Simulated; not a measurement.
These are results of DFT PBE, scalar-relativistic, plane waves, PAW, and for the lanthanide a 4f-in-core norm-conserving potential, not measurements. The screen uses 770 eV, coarse Γ-centred meshes (up to 0.6 Å⁻¹ on the start cell), Gaussian smearing of 0.2 eV, tolerances of 0.08 eV/Å and 0.8 GPa and 16 steps at most, with the symmetry of each start kept. No spin polarisation. Energies are free energies per atom, good to about 0.1 eV/atom between metallic cells, end volumes are rough, and groups of ends are read at 0.1 Å.

Four unrelaxed guesses for ErTl2Cl2:

A.

```
Er Tl Cl
1.0
     2.37001   -3.25323    0.00000
     2.37001    3.25323    0.00000
     0.00000    0.00000   10.03388
Er Tl Cl
1 2 2
Direct
  0.50000 0.50000 0.50000
  0.00000 0.00000 0.21407
  0.00000 0.00000 0.78593
  0.00000 0.00000 0.61294
  0.00000 0.00000 0.38706
```

B.

```
Er Tl Cl
1.0
     4.87747    0.00000    0.00000
     0.00000    4.87747    0.00000
     0.00000    0.00000    6.72532
Er Tl Cl
1 2 2
Direct
  0.50000 0.50000 0.10132
  0.50000 0.00000 0.51063
  0.00000 0.50000 0.51063
  0.00000 0.00000 0.78286
  0.00000 0.00000 0.09290
```

C.

```
Er Tl Cl
1.0
     5.46504    0.00000    0.00000
    -2.73252    4.73286    0.00000
     0.00000    0.00000    6.31913
Er Tl Cl
1 2 2
Direct
  0.00000 0.00000 0.00000
  0.33333 0.66667 0.00000
  0.66667 0.33333 0.00000
  0.33333 0.66667 0.50000
  0.66667 0.33333 0.50000
```

D.

```
Er Tl Cl
1.0
     5.87720    0.00000    0.00000
     0.00000    5.87720    0.00000
     0.00000    0.00000    4.70317
Er Tl Cl
1 2 2
Cartesian
  0.0000 0.0000 0.4468
  2.9386 0.0000 4.1452
  0.0000 2.9386 4.1452
  2.9386 2.9386 2.8896
  0.0000 0.0000 3.1882
```

Question: One of them relaxes into the lowest structure of the screen. Which, and where do the others end?

Answer: A: its symmetry rises from Cmmm to P4/mmm. Around Er lie 8 Cl at 2.80 Å and 4 Er at 3.27 Å; Tl is surrounded by 4 Tl at 3.27 Å, 1 Tl at 3.52 Å and 1 Cl at 4.03 Å; Cl is surrounded by 4 Er at 2.80 Å, 5 Cl at 3.16–3.27 Å and 1 Tl at 4.03 Å.

```csv
guess,start group,E start (eV/atom),end group,E end (eV/atom),V start (Å³/atom),V end (Å³/atom)
A,Cmmm,5.03,P4/mmm,0.00,30.9,31.6
B,P4mm,1.33,P4mm,0.66,32.0,34.3
C,P6/mmm,0.97,P6/mmm,0.81,32.7,31.8
D,P4mm,1.22,P4mm,0.43,32.5,41.7
```

Energies count from the lowest end of the screen.

No dispersion correction is applied, so the spacing and binding between layers, chains or molecules are poorly described (P4/mmm, P4mm at 34.3 Å³/atom), and this can change margins and order among such cells. Spin–orbit coupling, which can matter for Tl, is left out. Some types were kept out of the candidates beforehand, so the set may lack a known form.

The lanthanide is trivalent by construction, without f bands, f moments or other valences.

Run times: 4 of the runs behind this (PBE cell relaxation; inputs of 5 atoms) took 24 s to 2.5 min of wall time each, on one thread of Arm Neoverse V2. Launch command: `dft run input.yaml --threads 1 --pin off --max-ram 2816MiB --backend cpu --events-out ev --progress --plain --runs-dir out`. The hosts were shared with other jobs. The program was a development build.
